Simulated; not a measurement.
# Polymorphs of Be2B3

Level of theory: DFT PBE, scalar-relativistic, plane waves, PAW. All cells share a 420 eV cutoff and Γ-centred k meshes spaced at most about 0.3 Å⁻¹ (about 0.25 or finer for metals, 2π included). No spin polarisation.

Energies over the elements count from the elements' standard structures at the same level, with no fitted energy shifts.

These are static total energies at zero pressure. Larger cells and other orderings weren't all tried, so the list isn't exhaustive.

Invented guesses were relaxed alike, and ends that match in structure were merged. ΔE counts from the first row. Coordination counts B atoms around Be (those within 1.25 times the shortest such distance or 1.15 times the sum of covalent radii; a slash parts the counts of unlike sites). The ends were matched against large subsets of the Crystallography Open Database and the Materials Project, so a missing match doesn't prove that a structure is unreported.

| # | reached from | type and space group | atoms | Å³/atom | coordination | ΔE (meV/atom) | gap on mesh (eV) | in databases |
| --- | --- | --- | --- | --- | --- | --- | --- | --- |
| 1 | a relaxed cell, shaken at random and relaxed again | C2/m (No. 12) | 10 | 7.7 | Be 6/7 | 0 | 0.00 | no match |
| 2 | random cell with space group Cmm2 | Cmmm (No. 65) | 5 | 7.6 | Be 6 | 235 | 0.00 | no match |
| 3 | random cell | P6/mmm (No. 191) | 5 | 9.2 | Be 6 | 440 | 0.00 | no match |
| 4 | A-type sesquioxide type (P-3m1) | P-3m1 (No. 164) | 5 | 8.0 | Be 4 | 605 | 0.00 | no match |
| 5 | tetradymite type (R-3m) | R-3m (No. 166) | 5 | 7.0 | Be 6 | 641 | 0.00 | no match |
| 6 | Fe3Ge2 type (P-6m2) | P-6m2 (No. 187) | 5 | 7.6 | Be 2/9 | 753 | 0.00 | no match |
| 7 | corundum type (R-3c) | R-3c (No. 167) | 10 | 7.2 | Be 6 | 930 | 0.00 | no match |

The lowest: Space group C2/m (No. 12), monoclinic, a = 10.307 Å, b = 2.976 Å, c = 5.095 Å, β = 97.9°. Be on its first site has 1 B at 1.79 Å, 1 B at 1.94 Å, 4 B at 2.10–2.18 Å and 3 Be at 2.34–2.48 Å; around Be on its second site lie 7 B at 1.87–2.07 Å, 1 Be at 2.08 Å and 1 Be at 2.34 Å; B on its first site has 3 B at 1.78–1.81 Å, 1 Be at 1.79 Å and 3 Be at 1.96–2.10 Å; B on its second site is surrounded by 3 B at 1.68–1.74 Å and 4 Be at 1.87–1.96 Å; around B on its third site lie 1 B at 1.68 Å, 2 B at 1.81 Å and 5 Be at 2.07–2.18 Å. Its energy over the elements is +0.03 eV/atom. The formation energy is too near zero to say whether this cell lies below the elements. An observed structure of this formula, if there is one, may be missing.

```xyz
10
Lattice="5.1535 -1.4879 0.0000 5.1535 1.4879 0.0000 -0.7015 0.0000 5.0464" Properties=species:S:1:pos:R:3 pbc="T T T"
Be    7.9222    0.0000    4.6122
Be    8.9153    0.0000    2.4879
Be    1.6832    0.0000    0.4342
Be    0.6901    0.0000    2.5585
B    -0.3143    0.0000    4.2429
B     7.0829    0.0000    2.8614
B     3.7716    0.0000    1.0551
B     9.9197    0.0000    0.8035
B     2.5225    0.0000    2.1851
B     5.8338    0.0000    3.9914
```

The second: Space group Cmmm (No. 65), orthorhombic, a = 4.156 Å, b = 6.481 Å, c = 2.840 Å. Around Be lie 6 B at 1.91–2.06 Å and 2 Be at 2.09 Å; B on a site of symmetry mmm has 4 B at 1.85 Å and 4 Be at 2.06 Å; around B on a site of symmetry 2mm lie 3 B at 1.77–1.85 Å and 4 Be at 1.91–1.96 Å. Counting B atoms around Be, the first has Be 6/7 and the second has Be 6. The first and the second both hold B–B nets. Cells relaxed within their symmetry can be saddle points. Some types were kept out of the candidates beforehand, so the set may lack a known form.
